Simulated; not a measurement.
Trial structure of TbO, not yet relaxed:

```
CELL_PARAMETERS angstrom
2.19981 -5.14416 0.00000
2.19981 5.14416 0.00000
0.00000 0.00000 3.76137
ATOMIC_POSITIONS crystal
Tb 0.13826 0.86174 0.75000
Tb 0.86174 0.13826 0.25000
O 0.43065 0.56935 0.75000
O 0.56935 0.43065 0.25000
```

Level of theory: DFT PBE, scalar-relativistic, plane waves, PAW, and for the lanthanide a 4f-in-core norm-conserving potential. Plane waves to 690 eV, a k mesh through Γ of 4×4×4 on the computed 4-atom cell and Gaussian smearing (0.10 eV); no spin polarisation.

Energies over the elements count from the elements' standard structures at the same level (O₂ as a molecule), with no fitted energy shifts.

Problem. Estimate its pressure, forces and energy as it stands.

Solution. The pressure is -16.7 GPa (the mean over three directions, positive in compression), the largest force is 3.18 eV/Å, and the energy is −0.84 eV/atom against the elements. The shortest distance is 2.36 Å.

Problem. Is it a good guess?

Solution. A poor one: relaxing gains about 1.9 eV/atom (the start's value is from the coarse mesh, so the gain is rough) in 32 ionic steps and ends at −2.73 eV/atom on the finer mesh. The symmetry stays Cmcm (No. 63). The volume per atom shrinks by 16.8 %, from 21.3 to 17.7 Å³. The shortest distance goes from 2.36 Å (O–O) to 2.35 Å (Tb–O). Conventional cell: a = 3.271 Å, b = 13.295 Å, c = 3.258 Å. Tb is surrounded by 5 O at 2.35–2.36 Å; O is surrounded by 5 Tb at 2.35–2.36 Å.

The last run used a 14×14×14 mesh for its 4-atom cell and Gaussian smearing of 0.10 eV. The relaxation can't lower the symmetry of the start, and the grade says only how near the guess is to its own end. Symmetry constrained the relaxation, so the result can be a saddle point. Another cell of TbO relaxed alike, in Fm-3m, lies 29 meV/atom lower, so this cell isn't the stable form at this level.

The lanthanide is trivalent by construction, without f bands, f moments or other valences. The reference runs of the other elements, and any phases without the lanthanide, used 420 eV, which shifts energies against them by under 10 meV/atom. The lanthanide's reference is the lowest of its hcp, dhcp and fcc cells.

Wall time of the runs, where recorded: PBE single point (4 atoms), 6.7 s; PBE cell relaxation (4 runs, 2 to 4 atoms), 53 s to 10 min each. They ran on one thread of Arm Neoverse V1. Launch command: `dft run input.yaml --threads 1 --pin off --max-ram 2560MiB --backend cpu --events-out ev --progress --plain --runs-dir out`. This isn't a like-for-like benchmark. The hosts were shared, so the times are rough. The program was a development build.
